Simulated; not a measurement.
# A trial form of WF4

Theory: DFT PBE, scalar-relativistic, plane waves, PAW. Cutoff 420 eV, Gaussian smearing, Γ-centred meshes. Cell and atoms relax first on a coarse mesh and then on a finer one. In between, the cell is made exact in the group found at 0.06 Å. In metals the finer mesh still leaves noise of several meV/atom or more. The steps can't lower the symmetry of their start. Collinear spin is switched on along the way, since trial moments persisted in a coarse test.

A trial structure of WF4 was built thus: random cell by space group and Wyckoff sites (I-4m2, No. 119). Lengths were set from tabulated atomic sizes, so they are only a guess.

```
W F
1.0
    -2.33283    2.33283    3.50979
     2.33283   -2.33283    3.50979
     2.33283    2.33283   -3.50979
W F
1 4
Direct
  0.00000 0.00000 0.00000
  0.50000 0.50000 0.00000
  0.75000 0.25000 0.50000
  0.32603 0.82603 0.50000
  0.17397 0.67397 0.50000
```

Energies over the elements count from the elements' standard structures at the same level (F₂ as a molecule), with no fitted energy shifts.

Problem. Where does the relaxation end?

Solution. The symmetry stays I-4m2 (No. 119). The volume per atom shrinks by 28.0 %, from 15.3 to 11.0 Å³. The shortest distance goes from 1.07 Å (F–F) to 2.08 Å (W–F and F–F). The ratio c/a of the conventional cell changes by a factor of 1.60. The energy falls by about 2.7 eV/atom (the start's value is from the coarse mesh). Conventional cell: a = 3.574 Å, c = 8.615 Å. Around W lie 4 F at 2.08 Å, 4 F at 2.53 Å and 4 F at 2.80 Å; F on a site of symmetry -4m2 has 4 F at 2.08 Å, 4 W at 2.53 Å and 4 F at 2.80 Å; F on a second site of symmetry -4m2 is surrounded by 12 F at 2.75–2.80 Å and 4 W at 2.80 Å; F on a site of symmetry 2mm has 2 W at 2.08 Å, 3 F at 2.08–2.17 Å and 4 F at 2.75 Å.

```cif
data_structure
_symmetry_space_group_name_H-M 'I-4m2'
_symmetry_Int_Tables_number 119
_cell_length_a 3.5740
_cell_length_b 3.5740
_cell_length_c 8.6151
_cell_angle_alpha 90.000
_cell_angle_beta 90.000
_cell_angle_gamma 90.000
_cell_volume 110.05
loop_
_atom_site_label
_atom_site_type_symbol
_atom_site_symmetry_multiplicity
_atom_site_Wyckoff_symbol
_atom_site_fract_x
_atom_site_fract_y
_atom_site_fract_z
_atom_site_occupancy
W1 W 2 a 0.00000 0.00000 0.00000 1
F1 F 2 b 0.50000 0.50000 0.00000 1
F2 F 2 c 0.00000 0.50000 0.25000 1
F3 F 4 f 0.50000 0.00000 0.37601 1
```

Problem. How does it come out in energy, and is it a metal?

Solution.

* Energy over the elements: −1.02 eV/atom
* Gap on the 14×14×14 mesh of the 5-atom cell: 0 eV (a metal)
* Net moment per atom: 0.40 μB
* Moment by site: W 1.1 μB

The last run used collinear spin and Gaussian smearing of 0.10 eV. Spin–orbit coupling, which can matter for W, is left out. Another magnetic order may lie lower. A structure relaxed within its symmetry needn't be a true minimum. Another cell of WF4 relaxed alike, in I-42m, lies 1.07 eV/atom lower, so this cell isn't the stable form at this level. Site moments count only spheres around the atoms; the net moment includes the space between them.

Wall times with 5 atoms in the input, where recorded: PBE single point, 19 s; PBE cell relaxation (3 runs), 1.7 to 5.9 min each. They ran on one thread of Arm Neoverse V2. Launch command: `dft run input.yaml --threads 1 --pin off --max-ram 2560MiB --backend cpu --events-out ev --progress --plain --runs-dir out`. This isn't a like-for-like benchmark. The hosts were shared, and the program was a development build.
